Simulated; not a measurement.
# CsTeC2: from a trial structure to a relaxed crystal

Computed with DFT PBE, scalar-relativistic, plane waves, PAW. Cutoff 420 eV, Γ-centred k mesh, Gaussian smearing, no spin polarisation in the final step.

The start puts CsTeC2 on the sites of a reported LiRhO2 cell (R-3m, No. 166), with Cs in place of Li, Te in place of Rh, C in place of O, at a guessed volume.

```yaml
crystal:
  lattice:
    - [2.04938, 1.18321, 6.46934]
    - [-2.04938, 1.18321, 6.46934]
    - [0.00000, -2.36642, 6.46934]
  atoms:
    - { symbol: Cs, position: [0.50000, 0.50000, 0.50000] }
    - { symbol: Te, position: [0.00000, 0.00000, 0.00000] }
    - { symbol: C, position: [0.25000, 0.25000, 0.25000] }
    - { symbol: C, position: [0.75000, 0.75000, 0.75000] }
```

Cell and atoms relax at zero pressure; the relaxation can't lower the symmetry of the start. After a coarse first stage the cell is made exact in the group found at 0.06 Å.

The zero of energy is the elements' standard structures at the same level; no fitted shifts are applied.

(1) Describe the relaxed structure.

(2) What are its volume, energy, density and gap?

Results:

(1) It keeps R-3m (No. 166), but not the shape of the type it started on. The result has the layered alpha-NaFeO2 structure. Conventional cell: a = 3.539 Å, c = 21.375 Å. Around Cs lie 6 C at 3.20 Å and 6 Cs at 3.54 Å (next Te at 4.11 Å); Te is coordinated by 6 C at 2.32 Å; C has 3 Te at 2.32 Å.

Space group R-3m:H (No. 166). a = 3.539 Å, b = 3.539 Å, c = 21.375 Å, α = 90.00°, β = 90.00°, γ = 120.00°
```csv
atom,site,symmetry,x,y,z
Cs,3b,-3m,0.6667,0.3333,0.8333
Te,3a,-3m,0.0000,0.0000,0.0000
C,6c,3m,0.3333,0.6667,0.9486
```

(2) The volume per atom is 19.32 Å³ and the density is 6.11 g/cm³. The energy over the elements is 1.83 eV/atom and the gap on the 18×18×18 mesh is 0 eV (a metal).

The final run used a 18×18×18 mesh on its 4-atom cell and 0.10 eV smearing. The k mesh leaves about 4 meV/atom of noise in metals. Spin–orbit coupling is left out. A structure relaxed within its symmetry needn't be a true minimum.

Cost: 3 runs of about 5.9 core-minutes in all, on Arm Neoverse V2 (shared hosts).